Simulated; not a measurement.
Theory: DFT PBE, scalar-relativistic, plane waves, PAW. Settings: cutoff 420 eV, Γ-centred meshes spaced at most about 0.3 Å⁻¹ (2π included), Gaussian smearing. No spin polarisation in the final relaxations.

These are static total energies at zero pressure.

Compare these two cells of Mg3ZnS4, each relaxed at this level.

A. Space group P-4m2 (No. 115), tetragonal, a = 3.981 Å, c = 11.290 Å. Around Mg on a site of symmetry -4m2 lie 4 S at 2.46 Å; Mg on a site of symmetry 2mm is surrounded by 4 S at 2.46 Å; around Zn lie 4 S at 2.38 Å; S on its first site is surrounded by 2 Zn at 2.38 Å and 2 Mg at 2.46 Å; S on its second site has 4 Mg at 2.46 Å.

B. Space group P4/mmm (No. 123), tetragonal, a = 3.677 Å, c = 10.397 Å. Mg on a site of symmetry 4mm has 6 S at 2.57–2.63 Å; around Mg on a site of symmetry 4/mmm lie 6 S at 2.60–2.64 Å; around Zn lie 6 S at 2.56–2.60 Å; around S on a site of symmetry 4/mmm lie 2 Mg at 2.57 Å and 4 Zn at 2.60 Å; around S on a site of symmetry 4mm lie 1 Zn at 2.56 Å and 5 Mg at 2.60–2.64 Å; 1 more site not described.

Question: Which form is favoured at zero pressure, and by what margin per atom?

Answer: A is lower, by 68 meV/atom. A has Mg and Zn ordered on zinc blende sites, space group P-4m2 (No. 115), 22.4 Å³/atom and a gap of 2.88 eV on its mesh; B has Mg and Zn ordered on rock salt sites, space group P4/mmm (No. 123), 17.6 Å³/atom and a gap of 1.03 eV. Counting S atoms around Mg and Zn (those within 1.25 times the shortest such distance or 1.15 times the sum of covalent radii, 1.27 where that leaves under three), A has Mg 4, Zn 4 and B has Mg 6, Zn 6. The lower one is the more open, so pressure narrows the difference. Both come from invented guesses.

Kohn–Sham gaps at this level usually fall short of measured ones. With atoms moved at random, P-4m2 came back. Other cells relaxed within their symmetry can be saddle points.

Run times: of two of the runs behind this (PBE cell relaxation; inputs of 8 atoms), the shorter took 71 s of wall time and the longer 2.1 min, on one thread of Intel Xeon at 2.5 GHz (Skylake/Cascade Lake). Launch command: `dft run input.yaml --threads 1 --pin off --max-ram 2560MiB --backend cpu --events-out ev --progress --plain --runs-dir out`. The hosts were shared, so the times are rough. The program was a development build.
